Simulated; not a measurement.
Level of theory: DFT PBE, scalar-relativistic, plane waves, PAW. All cells share a 420 eV cutoff and Γ-centred k meshes spaced at most about 0.3 Å⁻¹ (about 0.25 or finer for metals, 2π included). No spin polarisation.

All energies are static (0 K, no zero-point motion).

Two forms of Y₂F were relaxed alike.

1.

```
CELL_PARAMETERS angstrom
5.30854 0.00000 0.00000
0.00000 5.30854 0.00000
0.00000 0.00000 5.30854
ATOMIC_POSITIONS crystal
Y 0.75000 0.25000 0.25000
Y 0.75000 0.75000 0.75000
Y 0.25000 0.75000 0.25000
Y 0.25000 0.25000 0.75000
F 0.00000 0.00000 0.00000
F 0.50000 0.50000 0.50000
```

2.

```
CELL_PARAMETERS angstrom
5.67278 0.00000 0.00000
0.00000 7.49464 0.00000
0.00000 0.00000 6.34205
ATOMIC_POSITIONS crystal
Y 0.25439 0.37101 0.57422
Y 0.74561 0.37101 0.92578
Y 0.74561 0.62899 0.42578
Y 0.25439 0.62899 0.07422
Y 0.75439 0.12899 0.42578
Y 0.24561 0.12899 0.07422
Y 0.75439 0.87101 0.92578
Y 0.24561 0.87101 0.57422
F 0.00000 0.36364 0.25000
F 0.00000 0.63636 0.75000
F 0.50000 0.13636 0.75000
F 0.50000 0.86364 0.25000
```

Task: Which would you expect to be lower, and how large is the difference?

Result: Cell 1 is lower, by 137 meV/atom. Cell 1 has the cuprite type, space group Pn-3m (No. 224), 24.9 Å³/atom and no gap on its mesh; cell 2 has space group Pbcn (No. 60), 22.5 Å³/atom and no gap. Counting F atoms around Y (those within 1.25 times the shortest such distance or 1.15 times the sum of covalent radii, 1.27 where that leaves under three), cell 1 has Y 2 and cell 2 has Y 3. The lower one is the more open, so pressure narrows the difference. Both come from invented guesses.

Cells relaxed within their symmetry can be saddle points.
